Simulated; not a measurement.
All numbers below come from DFT PBE, scalar-relativistic, plane waves, PAW. Settings: cutoff 420 eV, Γ-centred meshes spaced at most about 0.3 Å⁻¹, and about 0.25 Å⁻¹ or finer for metals (2π included), Gaussian smearing. No spin polarisation.

Temperature and zero-point effects are left out.

Two relaxed structures of La₃F:

1.

Space group I4/mmm (No. 139). a = 4.142 Å, b = 4.142 Å, c = 14.080 Å, α = 90.00°, β = 90.00°, γ = 90.00°
```csv
atom,site,symmetry,x,y,z
La,4d,-4m2,0.0000,0.5000,0.2500
La,2b,4/mmm,0.5000,0.5000,0.0000
F,2a,4/mmm,0.0000,0.0000,0.0000
```

2.

Space group Pm-3n (No. 223). a = 6.244 Å, b = 6.244 Å, c = 6.244 Å, α = 90.00°, β = 90.00°, γ = 90.00°
| atom | site | symmetry | x | y | z |
| --- | --- | --- | --- | --- | --- |
| La | 6d | -4m.2 | 0.0000 | 0.2500 | 0.5000 |
| F | 2a | m-3. | 0.5000 | 0.5000 | 0.5000 |

Question: Which form is favoured at zero pressure, and by what margin per atom?

Answer: Cell 1 is lower, by 66 meV/atom. Cell 1 has space group I4/mmm (No. 139), 30.2 Å³/atom and no gap on its mesh; cell 2 has space group Pm-3n (No. 223), 30.4 Å³/atom and no gap. Counting La atoms around F (those within 1.25 times the shortest such distance or 1.15 times the sum of covalent radii, 1.27 where that leaves under three; the shortest distance is added where it exceeds 1.18 times the sum of covalent radii), cell 1 has F 4 and cell 2 has F 12 from 3.5 Å. Both come from invented guesses. The lowest form computed isn't among them: it has the anti-ReO3 type, space group Pm-3m (No. 221), 34.4 Å³/atom and lies 219 meV/atom below the best shown.

Cells relaxed within their symmetry can be saddle points. Some structure types and database cells were kept out of the candidates from the start, so a known form may be missing.
